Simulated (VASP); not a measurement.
# BAs (distorted zincblende), PBEsol single-point calculation: VASP's output and the unnamed code's

POSCAR

```
B  As
 1.0000000000000000
    -0.0499000000000000    2.3258999999999999    2.4104000000000001
     2.3475999999999999   -0.0518000000000000    2.4123000000000001
     2.3206000000000002    2.3008000000000002   -0.0247000000000000
 B   As
   1   1
Cartesian
  2.3055717399999995  2.2624328999999999  4.7950998400000007
  1.1462668199999999  1.2496886599999999  1.0932623799999999
```

VASP ran with the recommended PBE PAW datasets (8 valence electrons in the cell).

From OUTCAR

```
k-points           NKPTS =    260   k-points in BZ     NKDIM =    260   number of bands    NBANDS=     11

   NELECT =       8.0000    total number of electrons

   dimension x,y,z NGX =    28 NGY =   28 NGZ =   24
   dimension x,y,z NGXF=    56 NGYF=   56 NGZF=   48

  energy-cutoff  :      520.00
  volume of cell :       26.74
      direct lattice vectors                 reciprocal lattice vectors
    -0.049900000  2.325900000  2.410400000    -0.207504578  0.211506955  0.206480872
     2.347600000 -0.051800000  2.412300000     0.209537303 -0.209127586  0.206134154
     2.320600000  2.300800000 -0.024700000     0.214485801  0.216108816 -0.204092538

 k-points in reciprocal lattice and weights: KPOINTS created by Atomic Simulation Env
   0.00000000  0.00000000  0.00000000       0.002
   0.12500000  0.00000000 -0.00000000       0.004
   0.25000000  0.00000000 -0.00000000       0.004
   0.37500000  0.00000000 -0.00000000       0.004
   0.50000000  0.00000000 -0.00000000       0.002
   0.00000000  0.12500000  0.00000000       0.004
   0.12500000  0.12500000 -0.00000000       0.004
   0.25000000  0.12500000 -0.00000000       0.004
   ...

 E-fermi :   6.9458

 k-point     1 :       0.0000    0.0000    0.0000
  band No.  band energies     occupation
      1      -9.3907      2.00000
      2       5.2920      2.00000
      3       6.2458      2.00000
      4       7.2772      0.00000
      5       8.4692      0.00000
      6       9.5463      0.00000
      7      10.3360      0.00000
      8      11.3203      0.00000
      9      15.6542      0.00000
     10      18.7895      0.00000
     11      19.6694      0.00000

 k-point     2 :       0.1250    0.0000   -0.0000
  band No.  band energies     occupation
      1      -9.1372      2.00000
      2       3.8202      2.00000
      3       5.4950      2.00000
      4       6.5294      2.00000
      5       8.9228      0.00000
      6      10.2435      0.00000
      7      10.9350      0.00000
      8      12.3101      0.00000
      9      16.4571      0.00000
     10      17.5533      0.00000
     11      18.3146      0.00000

 k-point     3 :       0.2500    0.0000   -0.0000
  band No.  band energies     occupation
      1      -8.3992      2.00000
      2       0.9631      2.00000
      3       4.7802      2.00000
      4       5.6919      2.00000
      5       9.0703      0.00000
      6      10.5595      0.00000
      7      11.9117      0.00000
      8      14.1974      0.00000
      9      17.1485      0.00000
     10      17.4806      0.00000
     11      17.7504      0.00000

 k-point     4 :       0.3750    0.0000   -0.0000
  band No.  band energies     occupation
      1      -7.3042      2.00000
      2      -1.5780      2.00000
      3       4.2929      2.00000
      4       5.1671      2.00000
      5       8.8838      0.00000
      6      10.5010      0.00000
      7      12.3389      0.00000
      8      15.0794      0.00000
      9      17.9058      0.00000
     10      18.5774      0.00000
     11      19.2535      0.00000

 k-point     5 :       0.5000    0.0000   -0.0000
  band No.  band energies     occupation
      1      -6.5506      2.00000
      2      -2.8304      2.00000
      3       4.1229      2.00000
      4       4.9917      2.00000
      5       8.7866      0.00000
      6      10.4148      0.00000
      7      12.3459      0.00000
      8      15.1151      0.00000
      9      18.7155      0.00000
     10      20.2090      0.00000
     11      21.2997      0.00000

 k-point     6 :       0.0000    0.1250    0.0000
  band No.  band energies     occupation
      1      -9.1429      2.00000
      2       4.5007      2.00000
      3       5.1437      2.00000
      4       5.9171      2.00000
      5       9.3110      0.00000
      6      10.1266      0.00000
      7      10.7702      0.00000
      8      12.3369      0.00000
      9      16.6297      0.00000
     10      17.6589      0.00000
     11      18.5205      0.00000

 k-point     7 :       0.1250    0.1250   -0.0000
  band No.  band energies     occupation
      1      -9.0580      2.00000
      2       4.1442      2.00000
      3       5.1148      2.00000
      4       5.5602      2.00000
      5       8.8456      0.00000
      6      10.7445      0.00000
      7      11.5420      0.00000
      8      12.0667      0.00000
      9      15.6801      0.00000
     10      17.1637      0.00000
     11      20.0578      0.00000

 k-point     8 :       0.2500    0.1250   -0.0000
  band No.  band energies     occupation
      1      -8.4784      2.00000
      2       1.7760      2.00000
      3       4.2404      2.00000
      4       5.2629      2.00000
      5       8.9044      0.00000
      6      10.9014      0.00000
      7      12.7370      0.00000
      8      12.8691      0.00000
      9      15.9791      0.00000
     10      18.3798      0.00000
     11      19.3821      0.00000

 ...

  Total        1.1361573      1.1341844      0.0681458      1.5495359      0.0679357     -0.6826581
  in kB       68.0717118     67.9535047      4.0828843     92.8388730      4.0702977    -40.9007696
  external PRESSURE =      46.7027003 kB  Pullay stress =       0.0000000 kB

 POSITION                                       TOTAL-FORCE (eV/Angst)
 -----------------------------------------------------------------------------------
      2.30557      2.26243      4.79510         0.199888      1.770869     -1.483506
      1.14627      1.24969      1.09326        -0.199888     -1.770869      1.483506
 -----------------------------------------------------------------------------------
    total drift:                               -0.000178     -0.000171      0.000090

  FREE ENERGIE OF THE ION-ELECTRON SYSTEM (eV)
  ---------------------------------------------------
  free  energy   TOTEN  =       -11.9937243533 eV

  energy  without entropy=      -11.9936324454  energy(sigma->0) =      -11.99367840
```

Datasets and cutoffs are each program's own. VASP's cell holds 8 valence electrons and the unnamed code's 18. The unnamed code's stress includes a Pulay correction; VASP's doesn't.

What does the unnamed code give for the same cell and level of theory?

gap between bands v and c on the k mesh -0.35 eV (bands overlap: a metal); least direct gap on the k mesh 1.19 eV; pressure 3.7 GPa; largest force 2.28 eV/Å.

The unnamed code printed

```
SCF 1 converged in 6 iterations: F = -4965.563106 eV  dr2 = 1.06e-9
  greatest PAW one-centre occupation: 0.999 electrons in one spin orbital (limit 2), on the As atom at site 1 (counted from 0), in its partial waves of l = 2
SCF converged after 6 iterations
Free energy (F): -4965.563106 eV
Harris-Foulkes:  -4965.563106 eV  (|F-HF|=1.34e-9)
Internal energy: -4965.563012 eV  (E = F + TS)
E sigma→0 (E₀):  -4965.563059 eV
Entropy (-TS):   -0.000094 eV (-0.047 meV/atom)
Fermi energy:    12.041129 eV
--- Per-component energies (eV) ---
  E_band       = -208.024884
  E_kinetic    = 152.911456
  E_local      = -1682.346206  (includes V_loc(G=0)·N_el)
  E_nonlocal   = -655.392588
  E_hartree    = 934.417444
  E_xc         = -111.037786
  E_vxc        = -117.940598  (∫ρ·V_xc dr)
  E_paw        = -1870.003413  (= ΣΔE_a)
  E_vpaw       = 225.907759  (= ΣTr[D̂ρ^β])
  E_aug_tail   = 0.000005  (compensation charges beyond the density's cutoff)
  E_ewald      = -1735.093062
  E_core_change = 0.981140  (= ΣΔE_core)
  E_smearing   = -0.000094  (= −TS)
  E_closure    = 0.000000  (closes the sum)
  Σ components = -4965.563106   (vs F -4965.563106, Δ=0.00e0)
--- Forces (eV/Å), atoms counted from 1 ---
  atom   1  B      0.19435259     1.74621828    -1.44871994
  atom   2  As    -0.19434813    -1.74622036     1.44872330
  max |Σ_I F_I| component: 4.46e-6 eV/Å
--- Stress (GPa, compression-positive) ---
        5.818762       9.013473      -3.820451
        9.013473       5.865217       0.389412
       -3.820451       0.389412      -0.588700
  P = ⅓ Tr σ = 3.6984 GPa (36.984 kbar)
--- Band table (eV; the first three rows and the last of 260) ---
  k-point 0: bands = ["-24.5392", "-24.5330", "-24.5308", "-24.5094", "-24.5064", "-4.3052", "10.3783", "11.3295", "12.3618", "13.5554", "14.6332", "15.4239", "16.3848"]
  k-point 1: bands = ["-24.5380", "-24.5319", "-24.5301", "-24.5095", "-24.5058", "-4.0390", "8.8226", "10.7084", "11.5747", "14.3475", "15.2016", "15.4723", "17.6172"]
  k-point 2: bands = ["-24.5357", "-24.5295", "-24.5286", "-24.5093", "-24.5034", "-3.2583", "5.9882", "9.8532", "10.7016", "14.4875", "15.6092", "16.5719", "19.3422"]
  k-point 259: bands = ["-24.5324", "-24.5290", "-24.5261", "-24.5088", "-24.4988", "-1.1719", "2.3978", "8.5030", "10.1670", "13.6550", "15.0578", "16.8110", "19.8988"]
```

Cost: the PBEsol single point behind this (2 atoms in its input) needed 72 s (wall time) on one MPI rank of Intel Xeon Platinum 8488C. Command: `mpirun -np 1 vasp_std`. The host was shared, so the time is rough.
